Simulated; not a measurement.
# Mg started on an In site next to In started in the widest void in zincblende InP, 65 atoms, charge 0

All numbers come from an electronic-structure code (PAW, plane waves, no spin–orbit coupling) at the single k point (¼, ¼, ¼) without its symmetry partners. The atoms were relaxed with PBEsol in a fixed cell; other functionals are single points on those atoms unless said otherwise. The valence top and gap of the host come from its small cell on a dense mesh, with the band extrema sought between the mesh points, lined up by the mean potential, PBEsol gap 0.57 eV, HSE06 gap 1.44 eV.

Relaxed structure:

```cif
data_structure
_symmetry_space_group_name_H-M 'P 1'
_symmetry_Int_Tables_number 1
_cell_length_a 11.7560
_cell_length_b 11.7560
_cell_length_c 11.7560
_cell_angle_alpha 90.000
_cell_angle_beta 90.000
_cell_angle_gamma 90.000
_cell_volume 1624.73
loop_
_atom_site_label
_atom_site_type_symbol
_atom_site_fract_x
_atom_site_fract_y
_atom_site_fract_z
_atom_site_occupancy
In1 In 0.00079 0.00092 0.00079 1
In2 In 0.99654 0.99677 0.49831 1
In3 In 0.99649 0.49823 0.99677 1
In4 In 0.99924 0.50027 0.50049 1
In5 In 0.49783 0.99672 0.99665 1
In6 In 0.50033 0.99926 0.50047 1
In7 In 0.50026 0.50031 0.99946 1
In8 In 0.25045 0.25060 0.00074 1
In9 In 0.23736 0.23690 0.51656 1
In10 In 0.25202 0.75323 0.99709 1
In11 In 0.25035 0.74968 0.49902 1
In12 In 0.75324 0.25187 0.99718 1
In13 In 0.74975 0.25055 0.49880 1
In14 In 0.74924 0.74940 0.00052 1
In15 In 0.75174 0.75149 0.50099 1
In16 In 0.25035 0.00063 0.25089 1
In17 In 0.25142 0.99685 0.75333 1
In18 In 0.23609 0.51613 0.23700 1
In19 In 0.25038 0.49890 0.75014 1
In20 In 0.75275 0.99688 0.25193 1
In21 In 0.74897 0.00060 0.74947 1
In22 In 0.74960 0.49904 0.25064 1
In23 In 0.75105 0.50086 0.75175 1
In24 In 0.00024 0.25065 0.25081 1
In25 In 0.99660 0.25218 0.75331 1
In26 In 0.99663 0.75359 0.25197 1
In27 In 0.00013 0.74935 0.74948 1
In28 In 0.51588 0.23701 0.23714 1
In29 In 0.49852 0.25058 0.75001 1
In30 In 0.49859 0.74991 0.25066 1
In31 In 0.50055 0.75181 0.75155 1
In32 In 0.38079 0.38166 0.38124 1
Mg1 Mg 0.51465 0.51454 0.51439 1
P1 P 0.12526 0.12552 0.12569 1
P2 P 0.11433 0.11481 0.63480 1
P3 P 0.11420 0.63504 0.11449 1
P4 P 0.12516 0.62468 0.62488 1
P5 P 0.63439 0.11465 0.11460 1
P6 P 0.62445 0.12551 0.62476 1
P7 P 0.62447 0.62478 0.12547 1
P8 P 0.63259 0.63302 0.63294 1
P9 P 0.37523 0.37570 0.12614 1
P10 P 0.37440 0.37466 0.62493 1
P11 P 0.37495 0.87570 0.12536 1
P12 P 0.37484 0.87443 0.62511 1
P13 P 0.87538 0.37529 0.12534 1
P14 P 0.87395 0.37532 0.62517 1
P15 P 0.87463 0.87506 0.12357 1
P16 P 0.87486 0.87521 0.62614 1
P17 P 0.37552 0.12594 0.37574 1
P18 P 0.37480 0.12513 0.87553 1
P19 P 0.37403 0.62474 0.37431 1
P20 P 0.37515 0.62510 0.87440 1
P21 P 0.87524 0.12505 0.37515 1
P22 P 0.87476 0.12362 0.87489 1
P23 P 0.87430 0.62509 0.37523 1
P24 P 0.87471 0.62584 0.87504 1
P25 P 0.12589 0.37538 0.37581 1
P26 P 0.12501 0.37515 0.87572 1
P27 P 0.12502 0.87555 0.37536 1
P28 P 0.12341 0.87471 0.87505 1
P29 P 0.62460 0.37446 0.37447 1
P30 P 0.62490 0.37501 0.87457 1
P31 P 0.62499 0.87410 0.37535 1
P32 P 0.62572 0.87507 0.87517 1
```

Chemical potentials μ are those of reference phases of the elements at zero temperature by the same functional (the usual solids, diamond for C, grey Sn, and the molecules H2, N2, O2, F2, Cl2, Br2 and S8).

```
functional  E(defect) − E(host) − Σ nμ + q·E_VBM (eV)  monopole (eV)  alignment (eV)  formation energy at E_F = VBM (eV)  moment (μB)             wall time, shared host
    PBEsol                                       1.82           0.00            0.00                                1.82  0 (no spin)  8.8 s on NVIDIA H100 (relaxation)
```

**Question.** Estimate the formation energy and moment that HSE06 gives on these atoms.

**Answer.** 2.43 eV at E_F = VBM, moment 0 (no spin).

HSE06 one-electron levels near the gap (the ten most localised at most), from the host's valence top:

| level (eV) | spin | filling | atoms sharing it | element of the atom with most weight |
| --- | --- | --- | --- | --- |
| -0.18 | both | 2.00 | 47.7 | spread |
| -0.18 | both | 2.00 | 47.7 | spread |
| 0.84 | both | 2.00 | 12.3 | In |

All elements are taken at their own reference at once; growth conditions shift these energies, within the limits that competing phases set.

One k point and a cell of this size can leave errors of several tenths of an eV in such numbers.
